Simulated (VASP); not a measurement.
Crystal: FeF3.

```xyz
4
Lattice="3.9762 0.0000 0.0000 0.0000 3.9762 0.0000 0.0000 0.0000 3.9762" Properties=species:S:1:pos:R:3 pbc="T T T"
Fe    0.0000    0.0000    0.0000
F     1.9881    0.0000    0.0000
F     0.0000    0.0000    1.9881
F     0.0000    1.9881    0.0000
```

The cell comes from a database or a generator and needn't be the stable form of this composition.

Base run:

```yaml
Program: VASP 6.6.1
Functional: PBEsol
Potentials_or_basis: VASP PAW PBE potentials, release 64 (Fe, F)
Cutoff: 520 eV
k_mesh: 5 × 5 × 5
Occupations: gaussian, width 0.05 eV
Spin: collinear spin, ferromagnetic start
Starting_moments: "[3.0, 0.0, 0.0, 0.0] μB"
Hubbard_terms: Fe d U = 7 eV
```

Its results: band gap on the k mesh 3.31 eV, indirect (least direct gap 3.73 eV); pressure -10.8 GPa; net moment 5.00 μB per cell; site moments Fe +4.67; F +0.11 μB.

Q: The run is repeated on the same cell with these changes: hubbard terms from Fe d U = 7 eV to Fe d U = 5 eV; further incar settings from ALGO = Normal; EDIFF = 1e-06; NBANDS = 26 to ALGO = Fast; EDIFF = 1e-06; NBANDS = 26. What comes out?

A: Band gap on the k mesh 2.87 eV, indirect (least direct gap 3.39 eV); pressure -9.4 GPa; net moment 5.00 μB per cell; site moments Fe +4.53; F +0.14 μB.

Caveats: the PAW data sets were made with another functional, which shifts forces and pressure a little; an odd mesh through Γ misses points on the zone boundary, where band edges often lie; a cell with one magnetic atom can't hold antiferromagnetic order, which such compounds often take.

Cost: of two timed runs behind this (PBEsol+U single point; inputs of 4 atoms), the shorter took 18 s of wall time and the longer 19 s, on one MPI rank of AMD EPYC 9R45 (Zen 5). Launch command: `mpirun -np 1 vasp_std > vasp.out`. The hosts were shared with other jobs.
